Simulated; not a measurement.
**Polymorphs of Ga3As4Se**

All numbers below come from an electronic-structure code, DFT PBE, scalar-relativistic, plane waves, PAW. All cells share a 420 eV cutoff and Γ-centred k meshes spaced at most about 0.3 Å⁻¹ (about 0.25 or finer for metals, 2π included). No spin polarisation.

Formation energies are uncorrected and refer to the elements' standard structures at the same level.

These are static total energies at zero pressure. The comparison covers the computed candidates alone. No dispersion correction is applied, so the spacing and binding between layers, chains or molecules are poorly described (P3m1), and this can change margins and order among such cells. In P3m1, R3m, Pm-3m an odd number of electrons in the primitive cell allows no gap without spin; a larger cell or a magnetic state could open one. The reference forms of As and Se are held partly by dispersion forces, which this level lacks.

Invented guesses were relaxed alike, and ends that match in structure were merged. ΔE counts from the first row. Coordination counts As or Se atoms around Ga (for each partner element, those within 1.25 times its shortest distance or 1.15 times the sum of covalent radii, where it is the nearest in units of that sum or under 1.3). The ends were matched against large subsets of the Crystallography Open Database and the Materials Project, so a missing match doesn't prove that a structure is unreported.

```csv
#,reached from,type and space group,atoms,Å³/atom,coordination,ΔE (meV/atom),gap on mesh (eV),in databases
1,a cell proposed by chemical analogy,P3m1 (No. 156),8,25.6,Ga 4,0,0.00,no match
2,a cell proposed by chemical analogy,R3m (No. 160),8,25.7,Ga 4,57,0.00,no match
3,random cell,Pm-3m (No. 221),8,20.0,Ga 6,138,0.00,no match
```

The lowest: Space group P3m1 (No. 156), trigonal, a = 4.030 Å, c = 14.566 Å. Ga on its first site is surrounded by 1 As at 2.47 Å and 3 Se at 2.54 Å; Ga on its second site is surrounded by 4 As at 2.48–2.49 Å; around Ga on its third site lie 4 As at 2.48–2.52 Å; around As on its first site lie 4 Ga at 2.47–2.48 Å; Se has 3 Ga at 2.54 Å; 3 more sites not described. Its energy over the elements is −0.23 eV/atom. Whether it is stable depends on the other phases of the system, which aren't compared here. An observed structure of this formula, if there is one, may be missing.

```yaml
crystal:
  lattice:
    - [4.02992, 0.00000, 0.00000]
    - [-2.01496, 3.49001, 0.00000]
    - [0.00000, 0.00000, 14.56626]
  atoms:
    - { symbol: Ga, position: [0.33333, 0.66667, 0.07282] }
    - { symbol: Ga, position: [0.66667, 0.33333, 0.30096] }
    - { symbol: Ga, position: [0.00000, 0.00000, 0.52982] }
    - { symbol: As, position: [0.33333, 0.66667, 0.24245] }
    - { symbol: As, position: [0.66667, 0.33333, 0.47164] }
    - { symbol: As, position: [0.00000, 0.00000, 0.70278] }
    - { symbol: As, position: [0.33333, 0.66667, 0.77457] }
    - { symbol: Se, position: [0.00000, 0.00000, 0.00297] }
```

The second: Space group R3m (No. 160), trigonal, a = 7.895 Å, c = 11.432 Å. Around Ga lie 1 Se at 2.48 Å and 3 As at 2.55–2.59 Å; around As on a site of symmetry m lie 1 As at 2.50 Å and 3 Ga at 2.55–2.59 Å; As on a site of symmetry 3m has 3 As at 2.50 Å; around Se lie 3 Ga at 2.48 Å. Counting As or Se atoms around Ga, the first and the second both have Ga 4. The first holds As–As nets (shortest 2.55 Å); the second holds As–As units of three or more atoms (shortest 2.50 Å). Cells relaxed within their symmetry can be saddle points.

```cif
data_structure
_symmetry_space_group_name_H-M 'R3m:H'
_symmetry_Int_Tables_number 160
_cell_length_a 7.8954
_cell_length_b 7.8954
_cell_length_c 11.4320
_cell_angle_alpha 90.000
_cell_angle_beta 90.000
_cell_angle_gamma 120.000
_cell_volume 617.16
loop_
_atom_site_label
_atom_site_type_symbol
_atom_site_symmetry_multiplicity
_atom_site_Wyckoff_symbol
_atom_site_fract_x
_atom_site_fract_y
_atom_site_fract_z
_atom_site_occupancy
Ga1 Ga 9 b 0.64207 0.82104 0.33695 1
As1 As 9 b 0.98955 0.49477 0.23002 1
As2 As 3 a 0.33333 0.66667 0.66503 1
Se1 Se 3 a 0.33333 0.66667 0.96739 1
```

Some structure types and database cells were kept out of the candidates from the start, so a known form may be missing.
